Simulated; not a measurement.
Input of a run:

Contents of input:

```
crystal:
  lattice:
    - [2.9485508, 0.0, 0.0]
    - [-1.4742754, 2.5535199, 0.0]
    - [0.0, 0.0, 5.81008227]
  atoms:
    - { symbol: Zr, position: [0.0, 0.0, 0.38862889] }
    - { symbol: As, position: [0.0, 0.0, 0.98608461] }
hamiltonian:
  xc: hf
  pseudopotentials: { kind: paw }
kpoints:
  mp_grid: { grid: [5, 5, 3] }
scf:
  occupations: { method: fermi_dirac, width: 0.05 }
output:
  forces: true
  stress: true
  eigenvalues: true
relax:
  f_tol: 0.01
  max_steps: 40
  cell: { stress_tol: 0.05 }
```

(1) Estimate the space group after relaxing (to 0.05 Å).

(2) Estimate the relaxed volume.

(3) What does it give for the relaxed cell?

(4) Predict the band gap on the k mesh.

Results:

(1) P6/mmm (No. 191).

(2) 25.66 Å³/atom.

(3) a = 3.308 Å, b = 3.308 Å, c = 5.416 Å, α = 90.00°, β = 90.00°, γ = 120.00°.

(4) none (metal or under the smearing width).

Caveat: the k mesh is coarse (spacing up to 0.49 Å⁻¹), so the values aren't converged, least of all with exact exchange; the volume moved by over 15 %; the PAW data sets come from PBE, with cores solved anew for the run's functional, which leaves a small shift of forces and pressure.

Cost: the HF cell relaxation behind this (2 atoms in its input) took 1.8 min on one NVIDIA H100 GPU, with 2 threads of AMD EPYC 7R13 (Zen 3). The host was shared with other jobs. The program was a development build.
